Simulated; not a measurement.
Input and command of a calculation (plane waves; scalar-relativistic PAW potentials unless the input names others):

```yaml
crystal:
  lattice:
    - [4.6405597659, 8.42496e-05, -0.0013013071]
    - [-0.1970489045, 4.9650506638, -4.73764e-05]
    - [-1.3980985722, -0.9186377471, 4.9532994843]
  atoms:
    - { symbol: Si, position: [0.8284353416, 0.09616875, 0.1262367042] }
    - { symbol: Si, position: [0.1542098739, 0.5838699593, 0.3836357501] }
    - { symbol: Si, position: [0.3225336651, 0.063708177, 0.427507023] }
    - { symbol: Si, position: [0.5986582199, 0.4834996061, 0.9787957514] }
    - { symbol: O, position: [0.7420391673, 0.7776039378, 0.9310233329] }
    - { symbol: O, position: [0.3563243439, 0.3857410479, 0.6408061906] }
    - { symbol: O, position: [0.6488611166, 0.075598028, 0.362171091] }
    - { symbol: O, position: [0.3489382716, 0.5338104938, 0.1498241566] }
basis:
  ecutwfc: "50 eV"
kpoints:
  mp_grid: { grid: [6, 6, 6] }
hamiltonian:
  xc: pbe
scf:
  occupations: { method: gaussian, width: 0.02 }
  max_iter: 50
output:
  forces: true
  eigenvalues: true
  stress: true
```

```bash
dft run input.yaml --threads 1 --pin off --max-ram 2560MiB --backend cpu --events-out ev --progress --plain --runs-dir out
```

Abridged log:
```
Basis set: ecut = 50 eV, 87 PW (Γ), exchange–correlation on 24×24×30 points (8 copies of the dense FFT grid, shifted against one another)
Bands: 28, of which v1, the nominal top of the filled ones, is band 20 counted from 1 (19 counted from 0)
Symmetry: 1 space group operations
k-points: 112 of 216 (time reversal used)
SCF iter   1: F=—  HF=-4609.434522 eV  |F-HF|=—  |Δ(HF+E_count)|=         —  Δρ=6.05e-1  dr2=4.06e2  ethr=1.77e-3  ⟨swp⟩=1.0  Hψ=10244  notcnv=0
SCF iter   2: F=—  HF=-4368.263141 eV  |F-HF|=—  |Δ(HF+E_count)|=    2.41e2  Δρ=1.21e-1  dr2=2.11e1  ethr=1.77e-3  ⟨swp⟩=4.2  Hψ=10924  notcnv=0  defer=325
SCF iter   3: F=—  HF=-4361.200453 eV  |F-HF|=—  |Δ(HF+E_count)|=    7.06e0  Δρ=3.87e-2  dr2=5.10e0  ethr=1.77e-3  ⟨swp⟩=3.6  Hψ=8943  notcnv=0  defer=332
SCF iter   4: F=—  HF=-4359.503522 eV  |F-HF|=—  |Δ(HF+E_count)|=    1.70e0  Δρ=1.35e-2  dr2=6.44e-1  ethr=1.77e-3  ⟨swp⟩=3.5  Hψ=7780  notcnv=0  defer=228
automatic band count: iteration 4 solves 27 bands in place of 28: the levels show a gap, and the empty bands left out lie too high to hold charge; the band table lists the bands solved (type scf.n_extra_bands for more)
SCF iter   5: F=—  HF=-4359.286011 eV  |F-HF|=—  |Δ(HF+E_count)|=   2.18e-1  Δρ=2.57e-3  dr2=1.53e-2  ethr=1.61e-3  ⟨swp⟩=1.0  Hψ=10244  notcnv=0
automatic band count: iteration 5 solves 28 bands in place of 27: the levels no longer show a gap clear of their residuals, so the SCF keeps every band
SCF iter   6: F=—  HF=-4359.282920 eV  |F-HF|=—  |Δ(HF+E_count)|=   3.09e-3  Δρ=6.66e-4  dr2=1.18e-3  ethr=3.82e-5  ⟨swp⟩=2.0  Hψ=5806  notcnv=0  defer=323
SCF iter   7: F=—  HF=-4359.282769 eV  |F-HF|=—  |Δ(HF+E_count)|=   1.51e-4  Δρ=1.68e-4  dr2=6.95e-5  ethr=2.96e-6  ⟨swp⟩=2.0  Hψ=4346  notcnv=0  defer=323
SCF iter   8: F=—  HF=-4359.433541 eV  |F-HF|=—  |Δ(HF+E_count)|=   1.51e-1  Δρ=2.12e-4  dr2=9.56e-5  ethr=1.74e-7  ⟨swp⟩=3.4  Hψ=6122  notcnv=0  defer=323
SCF iter   9: F=—  HF=-4359.433517 eV  |F-HF|=—  |Δ(HF+E_count)|=   2.36e-5  Δρ=9.01e-5  dr2=1.38e-5  ethr=1.74e-7  ⟨swp⟩=2.8  Hψ=4255  notcnv=0  defer=323
SCF iter  10: F=—  HF=-4359.433515 eV  |F-HF|=—  |Δ(HF+E_count)|=   2.42e-6  Δρ=2.35e-5  dr2=2.18e-6  ethr=3.45e-8  ⟨swp⟩=2.3  Hψ=4247  notcnv=0  defer=323
SCF iter  11: F=-4359.433514 eV  HF=-4359.433514 eV  |F-HF|=7.18e-9  |Δ(HF+E_count)|=   6.26e-7  Δρ=3.81e-6  dr2=2.95e-8  ethr=2.50e-10  ⟨swp⟩=7.0  Hψ=14783  notcnv=0
SCF 1 converged in 11 iterations: F = -4359.433514 eV  dr2 = 2.95e-8
SCF converged after 11 iterations
Free energy (F): -4359.433514 eV
Harris-Foulkes:  -4359.433514 eV  (|F-HF|=7.18e-9)
Internal energy: -4359.433339 eV  (E = F + TS)
E sigma→0 (E₀):  -4359.433427 eV
Entropy (-TS):   -0.000175 eV (-0.022 meV/atom)
Fermi energy:    10.409875 eV
--- Forces (eV/Å), atoms counted from 1 ---
  atom   1  Si    15.28737950    20.06119647    -3.83262845
  atom   2  Si   -16.57945301     6.47262563     7.16444578
  atom   3  Si   -23.55043074   -13.54272180    -5.02985450
  atom   4  Si    16.18153539   -20.90174638     4.35574076
  atom   5  O      6.83310934     3.60671972   -14.91245265
  atom   6  O     -2.18623962     6.15488289     3.60169978
  atom   7  O      9.05989769    -2.75660479    10.10136473
  atom   8  O     -5.04252922     0.92139229    -1.44680751
--- Stress (GPa, compression-positive) ---
      145.226246      17.722767     -64.674182
       17.722768     100.407972      13.613371
      -64.674182      13.613372     111.002645
  P = ⅓ Tr σ = 118.8790 GPa (1188.790 kbar)
```

Problem. What should be changed?

Solution. The fault is a cutoff far too low (basis.ecutwfc: 420 → "50 eV", the first being the value of the sound run). Setting it back cures it. The log, from which this was withheld above, says: «Warning: basis.ecutwfc = 50 eV is below the records' recommended 420 eV, and the density's cutoff is lower with it unless basis.ecutrho_ratio is high enough to keep the records' density cutoff: compare with a run at a higher cutoff» The run converged all the same, with an energy at zero smearing 57.0 eV/atom above the reference's, pressure 118.88 GPa, largest force 27.628 eV/Å, no gap on the mesh, so convergence alone doesn't show that an input is right. A reference run on usual settings, whose relaxation ended at this geometry, converged, and the end of its own relaxation has pressure -0.02 GPa, largest force 0.007 eV/Å, gap on the mesh 1.44 eV.

Time: 2.4 s on 1 thread of Intel(R) Xeon(R) 6975P-C (Granite Rapids), with other jobs on the host, peak memory 0.31 GiB.